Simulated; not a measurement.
All numbers below come from DFT PBE, scalar-relativistic, plane waves, PAW. All cells share a 420 eV cutoff and Γ-centred k meshes spaced about 0.3 Å⁻¹ or finer (0.25 for metals, 2π included). No spin polarisation in the final relaxations.

All energies are static (0 K, no zero-point motion). All come from trial cells, and lower structures may exist.

Task: Which of these relaxed structures of GeW is the lowest in energy?
A.

Space group P4/nmm:1 (No. 129). a = 3.242 Å, b = 3.242 Å, c = 12.928 Å, α = 90.00°, β = 90.00°, γ = 90.00°
```json
{"atom": "Ge", "site": "2c", "symmetry": "4mm", "x": "0.5000", "y": "0.0000", "z": "0.7129"}
{"atom": "Ge", "site": "2c", "symmetry": "4mm", "x": "0.0000", "y": "0.5000", "z": "0.5760"}
{"atom": "W", "site": "2c", "symmetry": "4mm", "x": "0.5000", "y": "0.0000", "z": "0.9389"}
{"atom": "W", "site": "2c", "symmetry": "4mm", "x": "0.0000", "y": "0.5000", "z": "0.8210"}
```

B.

Space group P2_13 (No. 198). a = 5.005 Å, b = 5.005 Å, c = 5.005 Å, α = 90.00°, β = 90.00°, γ = 90.00°
```
atom  site  symmetry       x       y       z
  Ge    4a       .3. 0.8469  0.8469  0.8469
   W    4a       .3. 0.1364  0.1364  0.1364
```

C.

Space group P4/nmm:1 (No. 129). a = 3.266 Å, b = 3.266 Å, c = 5.830 Å, α = 90.00°, β = 90.00°, γ = 90.00°
```
atom  site  symmetry       x       y       z
  Ge    2c       4mm  0.5000  0.0000  0.3627
   W    2c       4mm  0.5000  0.0000  0.8590
```

Result: C. It has Ge and W ordered on bcc sites, space group P4/nmm (No. 129); the next, B, with the FeSi (B20) type, space group P2_13 (No. 198), lies 60 meV/atom higher. Counting Ge atoms around W (those within 1.25 times the shortest such distance or 1.15 times the sum of covalent radii, 1.27 where that leaves under three; a plus sign parts nearer from farther groups), the lowest has W 4+2 and the next has W 7. Even the lowest lies +0.07 eV/atom against the elements.

These runs have no spin–orbit coupling, which can matter for W. Cells relaxed within their symmetry can be saddle points. Some types were kept out of the candidates beforehand, so the set may lack a known form.

Run times: 6 of the runs behind this (PBE cell relaxation; inputs of 4 to 8 atoms) needed 13 s to 2.2 min of wall time each (median 35 s), on one thread of Intel Xeon Gold 6455B (Sapphire Rapids). Launch command: `dft run input.yaml --threads 1 --pin off --max-ram 2560MiB --backend cpu --events-out ev --progress --plain --runs-dir out`. The hosts were shared with other jobs. The program was a development build.
